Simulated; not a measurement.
A simulated pattern of a form of Ti2C. Kinematic powder pattern with Cu Kα radiation (1.5418 Å), neutral-atom form factors and the Lorentz–polarisation factor, no thermal motion; peaks from 8° to 90° over 1 % of the strongest.

```csv
2θ (°),d (Å),I (%)
17.79,4.986,13
36.03,2.493,100
41.84,2.159,73
55.27,1.662,3.9
60.66,1.527,42
63.76,1.460,1.3
72.62,1.302,31
76.41,1.246,13
79.22,1.209,2.1
86.58,1.124,1.6
```

The cell is a computed one, relaxed with DFT PBE, scalar-relativistic, plane waves, PAW, from a structure search; it needn't be the ground state.

Question: Give the space group, the cell and the sites.

Answer: Space group Fd-3m (No. 227), cubic, a = 8.636 Å. Ti has 3 C at 2.11 Å and 12 Ti at 2.90–3.21 Å; C is surrounded by 6 Ti at 2.11 Å.

```cif
data_structure
_symmetry_space_group_name_H-M 'Fd-3m:1'
_symmetry_Int_Tables_number 227
_cell_length_a 8.6355
_cell_length_b 8.6355
_cell_length_c 8.6355
_cell_angle_alpha 90.000
_cell_angle_beta 90.000
_cell_angle_gamma 90.000
_cell_volume 643.97
loop_
_atom_site_label
_atom_site_type_symbol
_atom_site_symmetry_multiplicity
_atom_site_Wyckoff_symbol
_atom_site_fract_x
_atom_site_fract_y
_atom_site_fract_z
_atom_site_occupancy
Ti1 Ti 32 e 0.38124 0.88124 0.38124 1
C1 C 16 c 0.37500 0.12500 0.37500 1
```

This is the computed cell; others can give like lines.

Run time: one of the runs behind this, the PBE cell relaxation (12 atoms in its input), needed 2.6 min of wall time on one thread of AMD EPYC (Zen 3), with a peak memory of 0.53 GiB. Command: `dft run input.yaml --threads 1 --pin off --max-ram 2560MiB --backend cpu --events-out ev --progress --plain --runs-dir out`. The host was shared, and the program was a development build.
